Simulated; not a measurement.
A plane-wave DFT run (scalar-relativistic PAW potentials unless the input names others): input and command.

```yaml
crystal:
  lattice:
    - [-2.0967981248, 3.6585159652, 6.029211917]
    - [2.0967981248, -3.6585159652, 6.029211917]
    - [2.0967981248, 3.6585159652, -6.029211917]
  atoms:
    - { symbol: Ba, position: [0.679902117, 0.179902117, 0.5] }
    - { symbol: Ba, position: [0.320097883, 0.820097883, 0.5] }
    - { symbol: Sr, position: [0.0, 0.0, 0.0] }
basis:
  ecutwfc: 30
kpoints:
  mp_grid: { grid: [12, 12, 12] }
hamiltonian:
  xc: pbe
scf:
  occupations: { method: gaussian, width: 0.1 }
  max_iter: 60
output:
  forces: true
  eigenvalues: true
  stress: true
relax:
  adjacent_minimum: "off"
  f_tol: 0.01
  max_steps: 80
  cell: { stress_tol: 0.05 }
```

```bash
dft run input.yaml --threads 1 --pin off --max-ram 2560MiB --backend cpu --events-out ev --progress --plain --runs-dir out
```

Abridged log:
```
The last accepted step is kept in <dir> (removed where the run ends without a failure and the disk answers)
Pseudopotentials: kind: paw
Pseudopotential: Ba, paw, valence charge 10, recommended cutoff 420 eV (normal)
Pseudopotential: Sr, paw, valence charge 10, recommended cutoff 420 eV (normal)
Functional definition: PBE
Crystal: 3 atoms, lattice volume = 185.004 Å³
Basis set: ecut = 30 eV, 75 PW (Γ), exchange–correlation on 30×30×30 points (8 copies of the dense FFT grid, shifted against one another)
Bands: 19, of which v1, the nominal top of the filled ones, is band 15 counted from 1 (14 counted from 0)
Symmetry: 8 space group operations
Space group: Immm (ITA 71), of the structure as read, at distance tolerance 5.7e-5 Å
k-points: 280 of 1728
Initial density: superposition of atomic densities (neutral atoms: chi_scale 0, normalization atom), corrected by the library's trained network
Initial wavefunctions: pseudopotential atomic-orbital guess
Functional: x = pbe(κ = 0.804, μ = 0.21951497), c = pbe(β = 0.06672455)
SCF iter   1: F=—  HF=-15233.724391 eV  |F-HF|=—  |Δ(HF+E_count)|=         —  Δρ=2.17e-1  dr2=1.36e2  ethr=1.77e-3  ⟨swp⟩=1.1  Hψ=19335  notcnv=0
SCF iter   2: F=—  HF=-15148.806042 eV  |F-HF|=—  |Δ(HF+E_count)|=    8.49e1  Δρ=1.42e-2  dr2=1.32e0  ethr=1.77e-3  ⟨swp⟩=3.8  Hψ=15484  notcnv=0  defer=2
SCF iter   3: F=—  HF=-15148.587342 eV  |F-HF|=—  |Δ(HF+E_count)|=   2.19e-1  Δρ=7.24e-3  dr2=3.53e-1  ethr=1.77e-3  ⟨swp⟩=1.7  Hψ=8081  notcnv=0
SCF iter   4: F=—  HF=-15148.547646 eV  |F-HF|=—  |Δ(HF+E_count)|=   3.97e-2  Δρ=1.31e-3  dr2=8.01e-3  ethr=1.18e-3  ⟨swp⟩=2.1  Hψ=9516  notcnv=0
SCF iter   5: F=—  HF=-15148.545279 eV  |F-HF|=—  |Δ(HF+E_count)|=   2.37e-3  Δρ=4.01e-4  dr2=8.78e-4  ethr=2.67e-5  ⟨swp⟩=2.0  Hψ=6222  notcnv=0
SCF iter   6: F=—  HF=-15148.544985 eV  |F-HF|=—  |Δ(HF+E_count)|=   2.94e-4  Δρ=7.52e-5  dr2=1.99e-5  ethr=2.93e-6  ⟨swp⟩=2.5  Hψ=8323  notcnv=0
SCF iter   7: F=—  HF=-15148.281463 eV  |F-HF|=—  |Δ(HF+E_count)|=   2.64e-1  Δρ=1.65e-4  dr2=1.27e-4  ethr=6.63e-8  ⟨swp⟩=3.3  Hψ=10693  notcnv=0
SCF iter   8: F=—  HF=-15148.281461 eV  |F-HF|=—  |Δ(HF+E_count)|=   1.28e-6  Δρ=1.59e-4  dr2=1.18e-4  ethr=6.63e-8  ⟨swp⟩=1.0  Hψ=5320  notcnv=0
   ...
SCF iter   1: F=—  HF=-15356.847999 eV  |F-HF|=—  |Δ(HF+E_count)|=         —  Δρ=1.26e-4  dr2=2.16e-6  ethr=7.21e-9  ⟨swp⟩=1.0  Hψ=23342  notcnv=0
SCF iter   2: F=—  HF=-15356.845018 eV  |F-HF|=—  |Δ(HF+E_count)|=   2.98e-3  Δρ=6.27e-5  dr2=6.31e-7  ethr=7.21e-9  ⟨swp⟩=2.0  Hψ=9549  notcnv=0
SCF iter   3: F=—  HF=-15356.845018 eV  |F-HF|=—  |Δ(HF+E_count)|=   8.60e-8  Δρ=2.23e-5  dr2=3.12e-7  ethr=1.00e-9  ⟨swp⟩=4.8  Hψ=18748  notcnv=0
SCF iter   4: F=-15356.845018 eV  HF=-15356.845018 eV  |F-HF|=3.37e-10  |Δ(HF+E_count)|=   9.45e-8  Δρ=5.04e-6  dr2=3.54e-9  ethr=1.00e-9  ⟨swp⟩=3.8  Hψ=14824  notcnv=0
SCF 33 converged in 4 iterations: F = -15356.845018 eV  dr2 = 3.54e-9
relax step  33: F+E_penalty+E_count = -15356.84501760 eV  Δ(F+E_penalty+E_count) = -4.160e-5 eV  max|allowed force component| = 5.106e-4 eV/Å  Δτ_max = 0.0003 Å  P = +0.099 GPa  Ω = 36.910 Å³  (4 SCF iters, dr2 threshold 3.00e-7 eV, accepted)
Crystal: 3 atoms, lattice volume = 36.914 Å³
SCF iter   1: F=—  HF=-15356.848003 eV  |F-HF|=—  |Δ(HF+E_count)|=         —  Δρ=3.23e-5  dr2=3.59e-7  ethr=1.20e-9  ⟨swp⟩=1.0  Hψ=23342  notcnv=0
SCF iter   2: F=—  HF=-15356.845020 eV  |F-HF|=—  |Δ(HF+E_count)|=   2.98e-3  Δρ=2.93e-5  dr2=4.94e-7  ethr=1.20e-9  ⟨swp⟩=2.8  Hψ=9950  notcnv=0
SCF iter   3: F=—  HF=-15356.845019 eV  |F-HF|=—  |Δ(HF+E_count)|=   1.24e-7  Δρ=1.76e-5  dr2=9.47e-8  ethr=1.20e-9  ⟨swp⟩=2.4  Hψ=7298  notcnv=0
SCF iter   4: F=-15356.845019 eV  HF=-15356.845019 eV  |F-HF|=3.76e-9  |Δ(HF+E_count)|=   2.12e-8  Δρ=3.41e-6  dr2=5.40e-9  ethr=2.10e-10  ⟨swp⟩=3.7  Hψ=14985  notcnv=0
SCF 34 converged in 4 iterations: F = -15356.845019 eV  dr2 = 5.40e-9
relax step  34: F+E_penalty+E_count = -15356.84501936 eV  Δ(F+E_penalty+E_count) = -1.763e-6 eV  max|allowed force component| = 2.383e-4 eV/Å  Δτ_max = 0.0001 Å  P = -0.005 GPa  Ω = 36.914 Å³  (4 SCF iters, dr2 threshold 6.30e-8 eV, accepted)
Step failed. What follows is not a result of the run: it is the report of the last solve that finished, which converged after 4 SCF iterations.
Free energy (F): -15356.845019 eV
Harris-Foulkes:  -15356.845019 eV  (|F-HF|=3.76e-9)
Internal energy: -15356.839074 eV  (E = F + TS)
E sigma→0 (E₀):  -15356.842047 eV
Entropy (-TS):   -0.005945 eV (-1.982 meV/atom)
Fermi energy:    33.382110 eV
--- Forces (eV/Å), atoms counted from 1 ---
  atom   1  Ba     0.00000000     0.00000000     0.00023828
  atom   2  Ba     0.00000000     0.00000000    -0.00023828
  atom   3  Sr     0.00000000     0.00000000     0.00000000
--- Stress (GPa, compression-positive) ---
        0.011761       0.000000       0.000000
        0.000000      -0.010013       0.000000
        0.000000       0.000000      -0.016463
  P = ⅓ Tr σ = -0.0049 GPa (-0.049 kbar)
End of that report.
this run last wrote the structure of step 34 to <dir>
  cell:  # Å, volume = 36.9136 Å³
    - [-1.22956361, 2.06592257, 3.63296298]
    - [1.22956361, -2.06592257, 3.63296298]
    - [1.22956361, 2.06592257, -3.63296298]
  atoms:
    - { symbol: Ba, position: [0.67722017, 0.17722017, 0.5] }
    - { symbol: Ba, position: [0.32277982, 0.82277982, 0.49999999] }
    - { symbol: Sr, position: [0.0, 0.0, 0.0] }
```

Problem. Find the fault.

Solution. The fault is a cutoff far too low (basis.ecutwfc: 420 → 30, the first being the value of the sound run). Setting it back cures it. The log, from which this was withheld above, says: «Warning: basis.ecutwfc = 30 eV is below the records' recommended 420 eV, and the density's cutoff is lower with it unless basis.ecutrho_ratio is high enough to keep the records' density cutoff: compare with a run at a higher cutoff» «Error: n_bands = 19 exceeds the smallest per-k basis n_pw = 10 on this cell (volume 36.914 Å³); raise `basis.ecutwfc`, or lower `scf.n_extra_bands` until the run solves fewer than 10 bands, so that the eigensolver has room, keeping enough bands for the occupied states — the relaxation's steps converged, and the SCF that follows them selects its plane waves again on the cell that they reached …» The run stopped without converging. A reference run from the same start on usual settings converged, and the end of its own relaxation has pressure -0.01 GPa, largest force 0.001 eV/Å, no gap on the mesh.

It took 55 s on 1 thread of Intel(R) Xeon(R) 6975P-C (Granite Rapids), on a shared host, peak memory 0.38 GiB.